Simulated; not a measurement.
## Notes on HIO

```xyz
6
Lattice="3.6641 0.0091 0.0310 0.0091 3.6461 -0.0393 0.0711 -0.0901 8.3933" Properties=species:S:1:pos:R:3 pbc="T T T"
I     0.8242    0.6971    5.3327
I     2.8047    2.6207    2.7961
H     0.9711    1.0279    1.9883
H     2.9793    2.6174    6.5669
O     2.9748    0.8959    8.1814
O     1.0452    2.6746    0.0446
```

Level: r2SCAN, no spin polarisation; 500 eV; 5×5×2 (shifted by 0, 0, 0.5 steps) mesh; fermi-dirac occupations (width 0.1 eV); the program, fixed geometry.

Charges: Bader charges in e: H +0.15 to +0.24, I +0.09 to +0.14, O -0.31. In the mean H gives up most and O takes most.
Forces: The largest is on I2: 1.30 eV/Å, components (-0.06, -0.76, -1.05). It makes 55° with the line to a nearest neighbour, H3 at 2.54 Å.
Contacts: H–O at 2.36 Å: least valence density 0.10 e/Å³ and ELF 0.15 there. O–O at 2.50 Å: least valence density 0.15 e/Å³ and ELF 0.11 there. I–H at 2.54 Å: least valence density 0.19 e/Å³ and ELF 0.51 there. Both are smooth PAW fields, read partly inside the augmentation spheres.
At the Fermi level: It is a metal, with about 7.4 states/eV a cell as the mean within 0.25 eV of the Fermi level, mostly O p (58 %) and I p (36 %).
Formation energy: 1.88 eV an atom against the elements' usual phases (free molecules for gases, crystals otherwise, with no correction for O₂ or N₂), so at this geometry it isn't bound against them. Relaxing would lower it.
Stress: The pressure is -9.2 GPa (compression positive), so with the atoms held at these fractions the cell would first shrink; the forces are large, so a full relaxation may end otherwise. The principal stresses -11.5, -10.6, -5.6 GPa differ, so its shape would change too.

Origin: a known structure type with other elements, at an estimated volume, so it need not be a known compound. Caveats: many states at the Fermi level without spin polarisation, so a magnetic state may lie lower; the k mesh is coarse if the cell is a metal.

Timing: the run behind this (6 atoms in its input) needed 49 s of wall time on one thread (processor not recorded). The program was a development build.
